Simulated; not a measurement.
Calculated Sr-87 NMR of the central transition for SrH₄N₂

Cell: an entry of the Crystallography Open Database (COD) whose atoms were relaxed with PBE, the cell held.

Space group I4_1/amd:1 (No. 141); a = 5.4510, c = 10.9100 Å.

| site | Wyckoff | site symmetry | x | y | z |
| --- | --- | --- | --- | --- | --- |
| Sr | 4a | -4m2 | 0.0000 | 0.0000 | 0.0000 |
| H | 16h | .m. | 0.0000 | 0.1484 | 0.7028 |
| N | 8e | 2mm. | 0.0000 | 0.0000 | 0.2388 |

One atom of each set is listed; the run and its k-mesh use a cell of 14 atoms with edges of 6.68, 6.68, 6.68 Å.

Method: Kohn–Sham DFT, PBE, plane waves and PAW, with spin–orbit coupling, 420 eV cutoff, Γ-centred 7×7×7 k-points, Fermi–Dirac smearing 0.02 eV.

Sr-87 has I = 9/2 and Q = 305.0 mb (Pyykkö 2018); at 23.5 T its Larmor frequency is ν₀ = 43.5 MHz. Only the quadrupole interaction is simulated: positions count from each site's isotropic chemical shift, and shift anisotropy, dipolar and J coupling are left out.

Simulated pattern of one Sr site (static powder, Gaussian broadening 6 kHz):

```
offset (kHz)  height
      -105.5       0
      -101.2       8
       -96.9      68
       -92.5     100
       -88.2      68
       -83.8      52
       -79.5      44
       -75.2      40
       -70.8      37
       -66.5      34
       -62.2      32
       -57.8      31
       -53.5      30
       -49.1      29
       -44.8      28
       -40.5      27
       -36.1      27
       -31.8      26
       -27.4      26
       -23.1      26
       -18.8      26
       -14.4      26
       -10.1      25
        -5.8      25
        -1.4      24
         2.9      21
         7.3      20
        11.6      21
        15.9      22
        20.3      23
        24.6      24
        28.9      26
        33.3      28
        37.6      32
        42.0      37
        46.3      48
        50.6      71
        55.0      48
        59.3       5
        63.6       0
```

Problem. Which |C_Q| and η does the pattern imply?

Solution. The pattern spans 150 kHz before broadening and its centre of gravity is at -28.7 kHz, which fixes P_Q; the places of the horns and steps fix η. That gives P_Q = 30.0 MHz, |C_Q| = 30.0 MHz and η = 0.00. The sign of C_Q can't be read from the pattern.

An axis of threefold or higher order runs through Sr, so V_zz lies along it and η is zero.

Hardware: 1 thread of Arm Neoverse V2 (aarch64; 8 cores open to the job, memory cap 2.5 GiB, no GPU), a shared host with a load of 0.6 a core. Wall time 2.8 min, CPU time 2.8 min, peak memory 1 GiB.
